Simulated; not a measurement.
Runs of the program on BAs. Symmetry: Pmmm, No. 47, orthorhombic system. Conventional cell: a = 2.128 Å, b = 3.174 Å, c = 4.951 Å, α = 90.00°, β = 90.00°, γ = 90.00°. Around B (site symmetry mmm) lie 2 B at 2.13 Å. As (site symmetry mmm) is surrounded by 2 As at 2.13 Å. The cell was built by a generator and needn't be a form met in nature.

```tsv
task	level	spin	cell	k mesh	points for each segment of the path	gap on the mesh (eV)	pressure (GPa)	relaxed volume (Å³/atom)
single point	PBE0	SOC, no magnetisation	as given	5 × 4 × 3	-	none	3.5	-
single point	PBEsol0	off	as given	6 × 4 × 3	-	none	(c)	-
single point	B3LYP	off	as given	6 × 4 × 3	-	none	(b)	-
band structure	HSE06	off	as given	6 × 4 × 3	4	none	(a)	-
relaxation of cell and atoms	B3LYP	off	relaxed	6 × 4 × 3	-	none	0.0	14.60
single point	HSE06	SOC, no magnetisation	as given	5 × 4 × 3	-	none	3.8	-
relaxation of cell and atoms	PBEsol0	off	relaxed	6 × 4 × 3	-	none	0.0	12.23
band structure	HSE03	off	as given	6 × 4 × 3	4	none	6.5	-
```

Alike in all rows: potentials or basis built-in PAW; cutoff (eV) 420; smearing fermi-dirac 0.05 eV; the mesh is coarse, so values aren't converged.

Question: Estimate the missing entries.

Answer: (a) 6.3; (b) 11.3; (c) 4.1.

Caveats: all runs use coarse meshes; the PAW data sets come from PBE, with cores solved anew for the run's functional, which leaves a small shift of forces and pressure; the thresholds are loose for stress (some runs); this functional lacks dispersion, which binds the layers, so the pressure and a relaxed spacing across them are unreliable (some runs); the plane-wave basis is chosen anew once the cell has moved, so the energies of steps on either side of that aren't comparable (some runs); the volume moved by over 15 % (some runs).

A k mesh can miss the band edges, and rows without SOC leave out spin-orbit coupling on As.

A gap of «none» marks a metal or a gap under the smearing width.

Time and hardware: 8 timed runs behind this (inputs of 2 atoms) took 10 s to 2.1 min of wall time each (median 25 s), on one NVIDIA H100 GPU, with 2 threads of AMD EPYC 7R13 (Zen 3). Of these: B3LYP single point, 10 s; HSE03 band structure, 15 s; PBEsol0 single point, 23 s; HSE06 single point with spin-orbit coupling, 27 s; B3LYP cell relaxation, 63 s; PBEsol0 cell relaxation, 2.1 min. The times give a sense of scale, and aren't a controlled comparison. The hosts were shared, so the times are rough. The program was a development build.
